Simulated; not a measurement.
All numbers below come from an electronic-structure code, DFT PBE, scalar-relativistic, plane waves, PAW. All cells share a 420 eV cutoff and Γ-centred k meshes spaced about 0.3 Å⁻¹ or finer (0.25 for metals, 2π included). No spin polarisation.

Relaxed structures of Si₄B, with energies over the first row. Coordination counts Si atoms around B (those within 1.25 times the shortest such distance or 1.15 times the sum of covalent radii, 1.27 where that leaves under three).

```csv
#,form,sites,V (Å³/atom),coordination,ΔE (meV/atom)
1,I4_1/a,Si 16f; B 4a,17.0,B 4,0
2,R-3m,"Si 6c, 6c, 6c, 6c; B 6c",17.5,B 3,126
```

A further structure, relaxed alike:

```
Si B
1.0
    -1.93824    2.61343    4.24587
     1.93824   -2.61343    4.24587
     1.93824    2.61343   -4.24587
Si B
4 1
Direct
  0.10484 0.83291 0.27193
  0.89516 0.16709 0.72807
  0.56097 0.83291 0.72807
  0.43903 0.16709 0.27193
  0.00000 0.00000 0.00000
```

**Question.** Place it among the others.

**Answer.** It is the highest, 291 meV/atom above row 1, with space group Immm (No. 71) and 17.2 Å³/atom. Counting Si atoms around B, this cell and row 1 both have B 4. This cell holds Si–Si nets (shortest 2.38 Å); row 1 holds Si–Si bonds in all directions (shortest 2.37 Å). Around Si lie 1 B at 2.01 Å and 3 Si at 2.38–2.41 Å; around B lie 4 Si at 2.01 Å.

Even the lowest cell shown lies +0.14 eV/atom against the elements' standard structures at this level. With atoms moved at random, row 1 came back. Row 2 and the further cell had no clear such test and can be saddle points. Some structure types and database cells were kept out of the candidates from the start, so a known form may be missing.

Wall times, where recorded: PBE cell relaxation (3 runs, 5 to 10 atoms), 31 s to 2.2 min each on one thread; PBE phonon run, 14 min on 3 threads. They ran on Intel Xeon 6975P-C (Granite Rapids). Launch command of the longest: `dft run input.yaml --threads 3 --pin off --max-ram 7680MiB --backend cpu --events-out ev --progress --plain --runs-dir out`. Each time covers all that its run computed. The hosts were shared, so the times are rough. The program was a development build.
